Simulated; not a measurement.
Level of theory: DFT PBE, scalar-relativistic, plane waves, PAW. Settings: cutoff 420 eV, Γ-centred meshes spaced at most about 0.3 Å⁻¹, and about 0.25 Å⁻¹ or finer for metals (2π included), Gaussian smearing. No spin polarisation in the final relaxations.

Temperature and zero-point effects are left out.

Compare these two cells of Ti₂AlN₃, each relaxed at this level.

A.

Space group P3m1 (No. 156). a = 3.191 Å, b = 3.191 Å, c = 7.955 Å, α = 90.00°, β = 90.00°, γ = 120.00°
```csv
atom,site,symmetry,x,y,z
Ti,1a,3m.,0.0000,0.0000,0.0014
Ti,1c,3m.,0.6667,0.3333,0.3365
Al,1b,3m.,0.3333,0.6667,0.6628
N,1b,3m.,0.3333,0.6667,0.9056
N,1c,3m.,0.6667,0.3333,0.5926
N,1a,3m.,0.0000,0.0000,0.2510
```

B.

Space group P-3m1 (No. 164). a = 2.961 Å, b = 2.961 Å, c = 7.313 Å, α = 90.00°, β = 90.00°, γ = 120.00°
```csv
atom,site,symmetry,x,y,z
Ti,2d,3m.,0.3333,0.6667,0.1613
Al,1b,-3m.,0.0000,0.0000,0.5000
N,2d,3m.,0.6667,0.3333,0.3443
N,1a,-3m.,0.0000,0.0000,0.0000
```

Question: Which would you expect to be lower, and how large is the difference?

Answer: B is lower, by 190 meV/atom. A has Ti and Al ordered on zinc blende sites, space group P3m1 (No. 156), 11.7 Å³/atom and no gap on its mesh; B has Ti and Al ordered on rock salt sites, space group P-3m1 (No. 164), 9.3 Å³/atom and no gap. Counting N atoms around Al and Ti (those within 1.25 times the shortest such distance or 1.15 times the sum of covalent radii), A has Ti 4, Al 4 and B has Ti 6, Al 6. The denser one is the lower, and pressure would at first widen the difference. Both come from invented guesses.

Cells relaxed within their symmetry can be saddle points.

Cost: of two of the runs behind this (PBE cell relaxation; inputs of 6 atoms), the shorter took 45 s of wall time and the longer 80 s, on one thread of Intel Xeon at 2.7 GHz. Launch command: `dft run input.yaml --threads 1 --pin off --max-ram 2560MiB --backend cpu --events-out ev --progress --plain --runs-dir out`. The hosts were shared with other jobs. The program was a development build.
